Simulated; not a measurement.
Elements on the sites of an ideal hcp lattice, at a guessed lattice constant:

```xyz
16
Lattice="2.7107 -4.6951 0.0000 2.7107 4.6951 0.0000 0.0000 0.0000 8.6743" Properties=species:S:1:pos:R:3 pbc="T T T"
Cu    2.7107    1.5651    1.0843
Cu    2.7107    1.5651    5.4215
Cu    4.0661   -0.7825    5.4215
Cu    1.3554    0.7825    3.2529
Cu    4.0661    0.7825    3.2529
Cu    4.0661    0.7825    7.5900
Cu    2.7107    3.1300    3.2529
Cu    2.7107    3.1300    7.5900
Pt    1.3554   -0.7825    1.0843
Pt    1.3554   -0.7825    5.4215
Pt    2.7107   -3.1300    1.0843
Pt    2.7107   -3.1300    5.4215
Pt    4.0661   -0.7825    1.0843
Pt    2.7107   -1.5651    3.2529
Pt    2.7107   -1.5651    7.5900
Pt    1.3554    0.7825    7.5900
```

Cell and atoms were relaxed without symmetry on coarser meshes and computed once more. These are results of an electronic-structure code, DFT PBE, scalar-relativistic, plane waves, PAW, not measurements.

Plane waves to 420 eV, a k mesh through Γ of 7×7×4 on the computed 16-atom cell and Gaussian smearing (0.10 eV); no spin polarisation.

The relaxation ran on 3×3×2 (shifted) and then 5×5×3 k points with a smearing of 0.1 eV, from sites shaken by 0.02 Å.

What does the relaxation give?

A volume of 14.12 Å³/atom and no gap on the mesh. It lies 0.09 eV/atom below the elements' standard states (static lattices, no corrections for gases). The atoms leave their sites by 0.04 Å (root mean square) and 0.06 Å at most, and the cell stretches by up to 2.7 % at fixed volume.

```yaml
crystal:
  lattice:
    - [2.72292, -4.71624, 0.00000]
    - [2.64034, 4.66857, 0.00715]
    - [0.01081, 0.00624, 8.97623]
  atoms:
    - { symbol: Cu, position: [0.33996, 0.67914, 0.12684] }
    - { symbol: Cu, position: [0.33320, 0.66563, 0.62303] }
    - { symbol: Cu, position: [0.83381, 0.66684, 0.62306] }
    - { symbol: Cu, position: [0.16567, 0.33057, 0.37816] }
    - { symbol: Cu, position: [0.66456, 0.82692, 0.37822] }
    - { symbol: Cu, position: [0.66211, 0.82752, 0.87378] }
    - { symbol: Cu, position: [0.16314, 0.82692, 0.37822] }
    - { symbol: Cu, position: [0.16619, 0.82752, 0.87378] }
    - { symbol: Pt, position: [0.33794, 0.17755, 0.12939] }
    - { symbol: Pt, position: [0.32896, 0.16188, 0.62238] }
    - { symbol: Pt, position: [0.84038, 0.17754, 0.12939] }
    - { symbol: Pt, position: [0.83370, 0.16188, 0.62238] }
    - { symbol: Pt, position: [0.83992, 0.67906, 0.12858] }
    - { symbol: Pt, position: [0.66456, 0.32834, 0.37888] }
    - { symbol: Pt, position: [0.66615, 0.33151, 0.87132] }
    - { symbol: Pt, position: [0.16402, 0.32725, 0.87216] }
```

The final mesh leaves forces up to 0.07 eV/Å and stresses up to 0.9 GPa: the relaxation ran on a coarser mesh, so the cell's shape, its bonds and its energy belong partly to that mesh.

Spin-orbit coupling is left out, which matters for the bands of heavy elements.

Cost: 2 runs of about 20 core-minutes in all (earlier runs that led there not counted), on Intel Xeon Processor @ 2.50GHz (Skylake/Cascade Lake) (shared hosts).